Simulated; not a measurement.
Suppose NaTiInC6N6 takes space group F-43m (No. 216), with Na on 4c; Ti on 4a; In on 4b; C on 24f; N on 24f. The cell of NaTiInC6N6 is invented: cyanide-bridged rock-salt net of two metals, 1 guest cations a cell.

Method: DFT PBE, scalar-relativistic, plane waves, PAW. Cutoff 420 eV, Γ-centred mesh, Gaussian smearing, collinear spin.

The zero of energy is the elements' standard structures at the same level (N₂ as a molecule); no fitted shifts are applied.

Task: Give the relaxed lattice parameters and positions.

Result:

Space group F-43m (No. 216). a = 11.147 Å, b = 11.147 Å, c = 11.147 Å, α = 90.00°, β = 90.00°, γ = 90.00°
```json
{"atom": "Na", "site": "4c", "symmetry": "-43m", "x": "0.2500", "y": "0.2500", "z": "0.2500"}
{"atom": "Ti", "site": "4a", "symmetry": "-43m", "x": "0.0000", "y": "0.0000", "z": "0.0000"}
{"atom": "In", "site": "4b", "symmetry": "-43m", "x": "0.5000", "y": "0.0000", "z": "0.0000"}
{"atom": "C", "site": "24f", "symmetry": "2.mm", "x": "0.1961", "y": "0.0000", "z": "0.0000"}
{"atom": "N", "site": "24f", "symmetry": "2.mm", "x": "0.3015", "y": "0.0000", "z": "0.0000"}
```

Na has 12 N at 3.98 Å and 12 C at 3.99 Å (long against covalent radii, as for large ions); Ti has 6 C at 2.19 Å; In has 6 N at 2.21 Å; C is surrounded by 1 N at 1.17 Å, 1 Ti at 2.19 Å, 4 C at 3.09 Å, 1 In at 3.39 Å and 2 Na at 3.99 Å; around N lie 1 C at 1.17 Å, 1 In at 2.21 Å, 4 N at 3.13 Å, 1 Ti at 3.36 Å and 2 Na at 3.98 Å. Another local minimum with the same sites may exist.

Task: And its energy and gap?

Result: The energy over the elements is +0.22 eV/atom, the gap on the 6×6×6 mesh of the 15-atom cell is 0 eV (a metal) and the net moment per atom is 0.13 μB. The moment by site is Ti 0.9 μB. The separate elements lie lower, so it is unstable against them.

The last run used collinear spin and Gaussian smearing of 0.10 eV. In such compounds of Ti a zero gap at this level may well be an artefact, since no Hubbard U is applied. The reference form of C is held partly by dispersion forces, which this level lacks. The magnetic state reached may not be the lowest. A structure relaxed within its symmetry needn't be a true minimum. Site moments count only spheres around the atoms; the net moment includes the space between them.

Wall-clock times with 15 atoms in the input, where recorded: PBE single point, 31 s; PBE cell relaxation (2 runs), 98 s to 3.3 min each. They ran on 4 threads of Intel Xeon at 2.5 GHz (Skylake/Cascade Lake). Launch command: `dft run input.yaml --threads 4 --pin off --max-ram 8192MiB --backend cpu --events-out ev --progress --plain --runs-dir out`. The times give a sense of scale, and aren't a controlled comparison. The hosts were shared with other jobs. The program was a development build.
